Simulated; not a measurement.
# What a trial cell of Sc3Cr relaxes into

Computed with DFT PBE, scalar-relativistic, plane waves, PAW. Cutoff 420 eV, Γ-centred k mesh, Gaussian smearing, collinear spin, first started from parallel moments.

The start puts Sc3Cr on the BiF3 (D0_3) structure type (Fm-3m, No. 225), with Cr in place of Bi, Sc in place of F, at a guessed volume.

```
Sc Cr
1.0
     0.00000    3.41375    3.41375
     3.41375    0.00000    3.41375
     3.41375    3.41375    0.00000
Sc Cr
3 1
Direct
  0.50000 0.50000 0.50000
  0.25000 0.25000 0.25000
  0.75000 0.75000 0.75000
  0.00000 0.00000 0.00000
```

Cell and atoms relax at zero pressure; the relaxation can't lower the symmetry of the start. After a coarse first stage the cell is made exact in the group found at 0.06 Å.

Formation energies are uncorrected and refer to the elements' standard structures at the same level.

Problem. Which crystal results?

Solution. It keeps Fm-3m (No. 225). The result has the BiF3 (D0_3) structure. Conventional cell: a = 6.995 Å. Around Sc on Wyckoff site b (1 atom of the primitive cell) lie 8 Sc at 3.03 Å and 6 Cr at 3.50 Å; Sc on Wyckoff site c (2 atoms of the primitive cell) has 4 Cr at 3.03 Å, 4 Sc at 3.03 Å and 6 Sc at 3.50 Å; Cr is coordinated by 8 Sc at 3.03 Å and 6 Sc at 3.50 Å.

```cif
data_structure
_symmetry_space_group_name_H-M 'Fm-3m'
_symmetry_Int_Tables_number 225
_cell_length_a 6.9948
_cell_length_b 6.9948
_cell_length_c 6.9948
_cell_angle_alpha 90.000
_cell_angle_beta 90.000
_cell_angle_gamma 90.000
_cell_volume 342.23
loop_
_atom_site_label
_atom_site_type_symbol
_atom_site_symmetry_multiplicity
_atom_site_Wyckoff_symbol
_atom_site_fract_x
_atom_site_fract_y
_atom_site_fract_z
_atom_site_occupancy
Sc1 Sc 4 b 0.50000 0.00000 0.00000 1
Sc2 Sc 8 c 0.25000 0.75000 0.75000 1
Cr1 Cr 4 a 0.00000 0.00000 0.00000 1
```

Problem. What are its volume, energy, gap and moment?

Solution. The volume per atom is 21.39 Å³. The density is 3.63 g/cm³. The energy over the elements is 0.23 eV/atom, the gap on the 12×12×12 mesh is 0 eV (a metal) and the net moment per atom is 0.68 μB. The largest site moment is 3.26 μB.

The final run used a 12×12×12 mesh on its 4-atom cell and 0.10 eV smearing. The k mesh leaves about 4 meV/atom of noise in metals. Symmetry constrained the relaxation, so the result can be a saddle point.

Cost: 3 runs of about 2 core-minutes in all, on Arm Neoverse V2 (shared hosts).